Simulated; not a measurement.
The calculation used DFT PBE, scalar-relativistic, plane waves, PAW. Settings: cutoff 420 eV, Γ-centred meshes spaced at most about 0.3 Å⁻¹, and about 0.25 Å⁻¹ or finer for metals (2π included), Gaussian smearing. No spin polarisation.

All energies are static (0 K, no zero-point motion).

Two relaxed structures of MgSi3N:

A.

```cif
data_structure
_symmetry_space_group_name_H-M 'Pm-3m'
_symmetry_Int_Tables_number 221
_cell_length_a 4.1595
_cell_length_b 4.1595
_cell_length_c 4.1595
_cell_angle_alpha 90.000
_cell_angle_beta 90.000
_cell_angle_gamma 90.000
_cell_volume 71.96
loop_
_atom_site_label
_atom_site_type_symbol
_atom_site_symmetry_multiplicity
_atom_site_Wyckoff_symbol
_atom_site_fract_x
_atom_site_fract_y
_atom_site_fract_z
_atom_site_occupancy
Mg1 Mg 1 a 0.00000 0.00000 0.00000 1
Si1 Si 3 c 0.00000 0.50000 0.50000 1
N1 N 1 b 0.50000 0.50000 0.50000 1
```

B.

```cif
data_structure
_symmetry_space_group_name_H-M 'P4mm'
_symmetry_Int_Tables_number 99
_cell_length_a 4.1979
_cell_length_b 4.1979
_cell_length_c 4.0695
_cell_angle_alpha 90.000
_cell_angle_beta 90.000
_cell_angle_gamma 90.000
_cell_volume 71.72
loop_
_atom_site_label
_atom_site_type_symbol
_atom_site_symmetry_multiplicity
_atom_site_Wyckoff_symbol
_atom_site_fract_x
_atom_site_fract_y
_atom_site_fract_z
_atom_site_occupancy
Mg1 Mg 1 a 0.00000 0.00000 0.98899 1
Si1 Si 2 c 0.00000 0.50000 0.47884 1
Si2 Si 1 b 0.50000 0.50000 0.12986 1
N1 N 1 b 0.50000 0.50000 0.69608 1
```

Question: Which form is favoured at zero pressure, and by what margin per atom?

Answer: B is lower, by 104 meV/atom. A has the antiperovskite type, space group Pm-3m (No. 221), 14.4 Å³/atom and no gap on its mesh; B has space group P4mm (No. 99), 14.3 Å³/atom and no gap. Counting Mg or Si atoms around N (for each partner element, those within 1.25 times its shortest distance or 1.15 times the sum of covalent radii, where it is the nearest in units of that sum or under 1.3), A has N 6 and B has N 1. B holds Si–Si nets (shortest 2.53 Å); in A the shortest Si–Si distance is 2.94 Å. Even the lower one lies +0.50 eV/atom against the reference forms of the elements (uncorrected), so neither is stable at this level. In A, Mg is surrounded by 12 Si at 2.94 Å; Si is surrounded by 2 N at 2.08 Å, 4 Mg at 2.94 Å and 8 Si at 2.94 Å; N is surrounded by 6 Si at 2.08 Å. In B, Mg is surrounded by 12 Si at 2.89–3.02 Å and 4 N at 3.20 Å; Si on a site of symmetry 2mm is surrounded by 2 N at 2.28 Å, 2 Si at 2.53 Å, 4 Mg at 2.89–2.95 Å and 4 Si at 2.97 Å; N has 1 Si at 1.77 Å, 5 Si at 2.28–2.30 Å and 4 Mg at 3.20 Å; 1 more site not described. Both come from invented guesses. The lowest form computed isn't among them: it has space group Pm (No. 6), 16.4 Å³/atom and lies 0.54 eV/atom below the best shown.

Cells relaxed within their symmetry can be saddle points. Some types were kept out of the candidates beforehand, so the set may lack a known form.
